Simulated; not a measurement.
**Si17C18, a cell with a point defect**

```yaml
crystal:
  lattice:
    - [9.20395, 0.00000, 0.00000]
    - [-4.60197, 7.97085, 0.00000]
    - [0.00000, 0.00000, 4.95479]
  atoms:
    - { symbol: Si, position: [0.11111, 0.22222, 0.00000] }
    - { symbol: Si, position: [0.11111, 0.55556, 0.00000] }
    - { symbol: Si, position: [0.44444, 0.88889, 0.00000] }
    - { symbol: Si, position: [0.44444, 0.22222, 0.00000] }
    - { symbol: Si, position: [0.44444, 0.55556, 0.00000] }
    - { symbol: Si, position: [0.77778, 0.88889, 0.00000] }
    - { symbol: Si, position: [0.77778, 0.22222, 0.00000] }
    - { symbol: Si, position: [0.77778, 0.55556, 0.00000] }
    - { symbol: Si, position: [0.22222, 0.77778, 0.50000] }
    - { symbol: Si, position: [0.22222, 0.11111, 0.50000] }
    - { symbol: Si, position: [0.22222, 0.44444, 0.50000] }
    - { symbol: Si, position: [0.55556, 0.77778, 0.50000] }
    - { symbol: Si, position: [0.55556, 0.11111, 0.50000] }
    - { symbol: Si, position: [0.55556, 0.44444, 0.50000] }
    - { symbol: Si, position: [0.88889, 0.77778, 0.50000] }
    - { symbol: Si, position: [0.88889, 0.11111, 0.50000] }
    - { symbol: Si, position: [0.88889, 0.44444, 0.50000] }
    - { symbol: C, position: [0.11111, 0.88889, 0.37103] }
    - { symbol: C, position: [0.11111, 0.22222, 0.37900] }
    - { symbol: C, position: [0.11111, 0.55556, 0.37900] }
    - { symbol: C, position: [0.44444, 0.88889, 0.37900] }
    - { symbol: C, position: [0.44444, 0.22222, 0.37900] }
    - { symbol: C, position: [0.44444, 0.55556, 0.37900] }
    - { symbol: C, position: [0.77778, 0.88889, 0.37900] }
    - { symbol: C, position: [0.77778, 0.22222, 0.37900] }
    - { symbol: C, position: [0.77778, 0.55556, 0.37900] }
    - { symbol: C, position: [0.21988, 0.78012, 0.88155] }
    - { symbol: C, position: [0.21988, 0.10642, 0.88155] }
    - { symbol: C, position: [0.22222, 0.44444, 0.87900] }
    - { symbol: C, position: [0.55556, 0.77778, 0.87900] }
    - { symbol: C, position: [0.55556, 0.11111, 0.87900] }
    - { symbol: C, position: [0.55556, 0.44444, 0.87900] }
    - { symbol: C, position: [0.89358, 0.78012, 0.88155] }
    - { symbol: C, position: [0.88889, 0.11111, 0.87900] }
    - { symbol: C, position: [0.88889, 0.44444, 0.87900] }
```

Method: r2SCAN, collinear spin; PAW, plane waves to 500 eV, 3×3×4 (shifted by 0, 0, 0.5 steps) mesh, gaussian occupations (width 0.0522 eV), atoms fixed. The cell carries a charge of -3 e on a uniform background.

Magnetic state (reached from a saved solution, and it need not be the lowest): C18 up.

(1) Which orbitals make up the band edges?

(2) Which atom feels the largest force, and which way?

(3) Which element gives electrons and which takes them?

(4) Metal or insulator? Give the gap.

(5) How large are the moments?

Origin: a cell with a point defect, so it need not be a known compound. Caveats: an odd or shifted mesh can miss the band edges, so this level's true gap may be smaller; atoms or cell far from equilibrium; charged cell with a uniform background.

Answers

(1) Within 0.7 eV of the edges, the states project mainly on C p (77 %) below the gap and on C p (63 %), Si p (14 %) and C s (12 %) above it.

(2) The largest is on C33 (and as large on other atoms): 2.99 eV/Å, components (-2.55, -1.47, -0.56). It makes 65° with the line to a nearest neighbour, Si6 at 1.88 Å.

(3) Bader charges in e: Si +2.85 to +2.88, C -2.97 to -2.29. In the mean Si gives up most and C takes most.

(4) The gap on the k mesh is 0.17 eV; the mesh may miss the band edges, so the true gap of this level can be smaller.

(5) C18 +0.68 μB of spin moment in Bader basins; net size 1.00 μB a cell.

Cost: the run behind this (35 atoms in its input) took 6.9 min of wall time on 4 threads (processor not recorded). The program was a development build.
